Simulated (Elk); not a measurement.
A metal with nuclear charge 20.59 (Ca–Sc)

Fractional nuclear charges stand for the mean of neighbouring elements (the virtual-crystal approximation); no such atom exists.

Elk 11.2.3 (with local patches), all-electron APW+lo, PBEsol, scalar-relativistic bands, R·Kmax = 7.5, lmax = 8, energies extrapolated to zero smearing, Fermi–Dirac smearing of 0.054 eV, spheres of 2.60 bohr, meshes bcc 14×14×14, fcc 13×13×13, hcp 12×12×7; all structures at 31.88 Å³/atom, hcp at c/a = 1.62. For eight real non-magnetic metals such differences agreed with a second LAPW code within 2 meV/atom on the same meshes, but the meshes themselves leave up to 10 meV/atom. N(EF) comes from the interpolated density of states. The volume was set, not relaxed.

Problem. Which structure is lowest at this volume?

Solution. hcp, 17 meV/atom below fcc:

```
structure  E − E(bcc, no spin) (meV/atom)  N(EF), interpolated DOS (states/eV/atom)
      bcc                             0.0                                      2.09
      fcc                            -6.5                                      2.19
      hcp                           -23.4                                      2.28
```

Time and hardware: 3 timed runs behind this needed 12 to 31 s of wall time each, on one thread of Arm Neoverse N1. Launch command: `OMP_NUM_THREADS=1 elk`. The hosts were shared, so the times are rough.
